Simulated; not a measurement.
# VS2: the cost of one run

Program: an electronic-structure code. Level of theory: DFT PBE, scalar-relativistic, plane waves, PAW. These are calculated values, not measurements.

1 further run of the same task is left out (it didn't finish).

**1. The starting structure**

Symmetry: P-3m1, No. 164, trigonal system. The conventional cell has a = 3.270 Å, b = 3.270 Å, c = 5.933 Å, α = 90.00°, β = 90.00°, γ = 120.00°. Around V (site symmetry -3m) lie 6 S at 2.36 Å. S (site symmetry 3m) is surrounded by 3 V at 2.36 Å.

Structure file:

```cif
data_structure
_symmetry_space_group_name_H-M 'P-3m1'
_symmetry_Int_Tables_number 164
_cell_length_a 3.2697
_cell_length_b 3.2697
_cell_length_c 5.9331
_cell_angle_alpha 90.000
_cell_angle_beta 90.000
_cell_angle_gamma 120.000
_cell_volume 54.93
loop_
_atom_site_label
_atom_site_type_symbol
_atom_site_symmetry_multiplicity
_atom_site_Wyckoff_symbol
_atom_site_fract_x
_atom_site_fract_y
_atom_site_fract_z
_atom_site_occupancy
V1 V 1 a 0.00000 0.00000 0.00000 1
S1 S 2 d 0.66667 0.33333 0.76062 1
```

This is candidate A: structure listed in a database for this formula (P-3m1, No. 164).

(A quick probe on a coarse mesh, which set the mesh and smearing, is not shown.)

**3. The relaxation (candidate A)**

Input file input.yaml:

```yaml
crystal:
  lattice:
    - [3.2696652275, 0.0, 0.0]
    - [-1.6348326138, 2.8316131489, 0.0]
    - [0.0, 0.0, 5.93307177]
  atoms:
    - { symbol: V, position: [0.0, 0.0, 0.0], spin: 0.64 }
    - { symbol: S, position: [0.66666667, 0.33333333, 0.76062333] }
    - { symbol: S, position: [0.33333333, 0.66666667, 0.23937667] }
basis:
  ecutwfc: 420
kpoints:
  mp_grid: { grid: [18, 18, 8] }
hamiltonian:
  xc: pbe
scf:
  occupations: { method: gaussian, width: 0.1 }
output:
  forces: true
  stress: true
  eigenvalues: true
  populations: true
magnetization:
  spin_polarized: true
relax:
  adjacent_minimum: "off"
  f_tol: 0.01
  max_steps: 80
  cell: { stress_tol: 0.05 }
```

Launch:

```console
dft run input.yaml --threads 1 --pin off --max-ram 2560MiB --backend cpu --events-out ev --progress --plain --runs-dir out
```

Q: Estimate wall time and peak memory on 1 thread of Intel Xeon 6975P-C (Granite Rapids), shared host.

About 3.5 min, with a peak of 0.74 GiB.
